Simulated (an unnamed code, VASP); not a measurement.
## One calculation of Ni, two programs

INCAR

```
SYSTEM = Ni
PREC = Accurate ; ENCUT = 520
EDIFF = 1E-6 ; ISMEAR = 0
SIGMA = 0.05 ; LREAL = .False.
LASPH = .True. ; NELM = 100
ALGO = Normal ; ISIF = 2
LWAVE = .False. ; LCHARG = .True.
GGA = PS ; LELF = .True.
LVHAR = .True. ; NBANDS = 11
```

The input KPOINTS:

```
regular mesh
0
Gamma
  20 20 20
  0 0 0
```

File POSCAR:

```
Ni
1.0
    0.0000000000      1.7315663749      1.7315663749
    1.7315663749      0.0000000000      1.7315663749
    1.7315663749      1.7315663749      0.0000000000
Ni
1
Direct
    0.0000000000      0.0000000000      0.0000000000
```

Input for the unnamed code:

```yaml
crystal:
  lattice:
    - [0.0, 1.7315663749, 1.7315663749]
    - [1.7315663749, 0.0, 1.7315663749]
    - [1.7315663749, 1.7315663749, 0.0]
  atoms:
    - { symbol: Ni, position: [0.0, 0.0, 0.0] }
basis:
  ecutwfc: 420
  ecutrho_ratio: 4
kpoints:
  mp_grid: { grid: [20, 20, 20] }
hamiltonian:
  xc: pbesol
scf:
  occupations: { method: gaussian, width: 0.05 }
output:
  forces: true
  stress: true
  eigenvalues: true
```

Alike in both runs: task single point; functional PBEsol; k mesh 20 × 20 × 20; occupations gaussian, width 0.05 eV; no spin polarisation.

```csv
,VASP,unnamed code
version,VASP 6.6.1,unnamed code
potentials or method,"VASP PAW PBE potentials, release 64 (Ni)","scalar-relativistic, plane waves, PAW"
plane-wave cutoff (eV),520,420
valence electrons in the cell,10,18
```

The unnamed code gave:

- pressure (GPa): -1.5

**Question.** Estimate VASP's values.

**Answer.** Pressure (GPa): -1.4.

With one functional, cell and mesh, what is left measures potentials, basis and numerics. The two sets of potentials don't hold the same shells in valence.

Caveats: the PAW data sets were made with another functional, which shifts forces and pressure a little (VASP); the run has no spin polarisation. Spin polarisation is off, so any magnetic state and its effect on volume and gap are missing.
